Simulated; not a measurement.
This run works on a generated trial structure, not on a known crystal.

Input and command of a plane-wave DFT calculation:

```yaml
crystal:
  lattice:
    - [0.0, 4.21832447, 4.21832447]
    - [4.21832447, 0.0, 4.21832447]
    - [4.21832447, 4.21832447, 0.0]
  atoms:
    - { symbol: Ti, position: [0.625, 0.125, 0.125], spin: 1.0 }
    - { symbol: Ti, position: [0.125, 0.125, 0.125], spin: 1.0 }
    - { symbol: Ti, position: [0.125, 0.625, 0.125], spin: 1.0 }
    - { symbol: Ti, position: [0.125, 0.125, 0.625], spin: 1.0 }
    - { symbol: Te, position: [0.0, 0.0, 0.0] }
    - { symbol: Te, position: [0.25, 0.25, 0.25] }
    - { symbol: S, position: [0.5, 0.5, 0.5] }
    - { symbol: S, position: [0.75, 0.75, 0.75] }
basis:
  ecutwfc: 420
kpoints:
  mp_grid: { grid: [3, 3, 3] }
hamiltonian:
  xc: pbe
scf:
  occupations: { method: gaussian, width: 0.15 }
  lower_state_search: "off"
output:
  forces: true
  stress: true
  eigenvalues: true
  populations: true
magnetization:
  spin_polarized: true
relax:
  adjacent_minimum: "off"
  f_tol: 0.08
  max_steps: 16
  cell: { stress_tol: 0.8 }
```

```bash
dft run input.yaml --threads 1 --pin off --max-ram 2560MiB --backend cpu --events-out ev --progress --plain --runs-dir out
```

Processor: Intel(R) Xeon(R) 6975P-C (Granite Rapids), 1 thread, on a host shared with other jobs.

Q: How long does it run, and how much memory does it take?

A: About 110 s, peak memory 0.91 GiB. It solves 58 bands at 4 k points (after reduction by symmetry) with about 8609 plane waves (on the last cell), in 205 SCF iterations over 14 ionic steps.
